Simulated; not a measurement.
System: HgSe (zinc blende type), 2 atoms in the cell.

```yaml
crystal:
  lattice:
    - [0.00000, 3.13500, 3.13500]
    - [3.13500, 0.00000, 3.13500]
    - [3.13500, 3.13500, 0.00000]
  atoms:
    - { symbol: Hg, position: [0.00000, 0.00000, 0.00000] }
    - { symbol: Se, position: [0.25000, 0.25000, 0.25000] }
```
Lattice in Å, positions in fractions of it.

Code and potentials: all-electron LAPW, inner shells by Dirac's equation. Settings: k-mesh 6×6×6 Γ-centred; Fermi–Dirac smearing of 0.02 eV; no spin polarisation; no spin–orbit coupling.

Plain PBE gives:

```yaml
Pressure: -0.14 GPa
```

Q: What changes under r²SCAN?

A: The pressure decreases by 1.69 GPa to -1.83 GPa.

The k-mesh is modest, so these values aren't fully converged in k.
